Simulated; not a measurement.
Runs of the program on Te2Os. Symmetry: Fm-3m, No. 225, cubic system. The conventional cell has a = 6.711 Å, b = 6.711 Å, c = 6.711 Å, α = 90.00°, β = 90.00°, γ = 90.00°. Around Os (site symmetry m-3m) lie 8 Te at 2.91 Å. Te (site symmetry -43m) has 4 Os at 2.91 Å as nearest neighbours. The cell comes from a database or a generator and needn't be the stable form of this composition.

```csv
level,cutoff (eV),gap on the mesh (eV),pressure (GPa)
BLYP,420,none,-1.0
r2SCAN,500,none,(a)
PBEsol,420,none,-11.8
LDA,420,none,-13.5
PBE,420,none,-7.7
RPBE,420,none,(b)
revPBE,420,none,-6.4
```

Alike in all rows: task band structure; potentials or basis built-in PAW; no spin polarisation; cell as given; k mesh 7 × 7 × 7; smearing fermi-dirac 0.05 eV.

Task: Estimate the missing entries.

Result: (a) -9.1; (b) -5.9.

Caveats: the PAW data sets come from PBE, with cores solved anew for the run's functional, which leaves a small shift of forces and pressure (some runs); the potentials were made for another functional, which shifts forces and pressure (some runs).

A k mesh can miss the band edges, and the runs leave out spin-orbit coupling on Os, Te.

A gap of «none» marks a metal or a gap under the smearing width.

Not every run made on this cell is shown here.

Wall times with 3 atoms in the input: PBEsol band structure, 5 s; revPBE band structure, 5 s; LDA band structure, 5 s; RPBE band structure, 5.1 s; PBE band structure, 7.5 s; BLYP band structure, 7.7 s; r2SCAN band structure, 9.6 s. They ran on 2 threads of Arm Neoverse V1. The times give a sense of scale, and aren't a controlled comparison. The hosts were shared, so the times are rough. The program was a development build.
